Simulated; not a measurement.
## Strain and the gap of CuCl (rocksalt)

CuCl in the rocksalt structure, relaxed with r2SCAN. It is cubic, Fm-3m (No. 225); a = 5.082 Å in the conventional setting, 16.40 Å³ an atom. Cu has 6 Cl at 2.54 Å; Cl has 6 Cu at 2.54 Å.

The axes x, y and z are those of this cell:
```
CELL_PARAMETERS angstrom
0.00000 2.54077 2.54077
2.54077 0.00000 2.54077
2.54077 2.54077 0.00000
ATOMIC_POSITIONS crystal
Cu 0.00000 0.00000 0.00000
Cl 0.50000 0.50000 0.50000
```

Unstrained: The PBE gap is indirect, 0.365 eV (L to Γ), below the direct gap of 1.788 eV at X. The r2SCAN gap is indirect, 0.915 eV (L to Γ), below the direct gap of 2.215 eV at X. HSE06 gives an indirect gap of 2.323 eV, from L to Γ; the least direct gap is 4.205 eV at X. Meshes: PBE 8×8×8, r2SCAN 8×8×8, HSE06 6×6×6. Strains are changes of length per length, and xy shears are angles. After each strain the atoms were relaxed again with r2SCAN within the symmetry that the strain leaves, so tilts or polar shifts that break it weren't tested; points keep the names that they have in the unstrained zone. The cell comes from a prototype generator: it can be a known phase or a hypothetical one. Spin polarisation is off.

Changes of the least gap in eV (an overlap counts as a negative gap):
```tsv
strain	volume change (%)	space group	PBE	r2SCAN	HSE06	energy rise, r2SCAN (meV/atom)
uniaxial -1.56 % along [111]	-1.6	R-3m	+0.041	+0.046	+0.036	1.0
xy shear, engineering strain (angle) +2.26 %	0.0	Immm	-0.018	-0.019	-0.021	0.3
isotropic -0.71 % on every length	-2.1	Fm-3m	+0.072	+0.080	+0.065	1.6
```

Uniaxial -1.56 % along [111], other directions held. HSE06: the gap goes from 2.323 to 2.359 eV (+0.036 eV). Stress change with r2SCAN, compression positive: xx +1.09, yy +1.09, zz +1.09, xy +0.13, xz +0.13, yz +0.13 GPa.

Xy shear, engineering strain (angle) +2.26 %. HSE06: the gap goes from 2.323 to 2.302 eV (-0.021 eV). Stress change with r2SCAN, compression positive: xx +0.01, yy +0.01, zz -0.01, xy -0.30 GPa.

Isotropic -0.71 % on every length. HSE06: the gap goes from 2.323 to 2.388 eV (+0.065 eV). Stress change with r2SCAN, compression positive: xx +1.51, yy +1.51, zz +1.51 GPa. For HSE06, dE_g/d ln V = -3.0 eV over this step.

The meshes of the hybrids are coarse, so their gaps aren't converged to the digits shown.

Wall-clock times with 2 atoms in the input: PBE single point (4 runs), 0.62 to 2 s each; r2SCAN single point (4 runs), 1.6 to 5.1 s each; HSE06 single point (4 runs), 30 to 52 s each. They ran on 2 to 4 threads of Arm Neoverse N1 or Arm Neoverse V2. Launch command of the longest: `dft run input.yaml --threads 4 --pin off --max-ram 3686MiB --backend cpu --events-out ev --progress --plain --runs-dir out`. The times give a sense of scale, and aren't a controlled comparison. The hosts were shared, and the program was a development build.
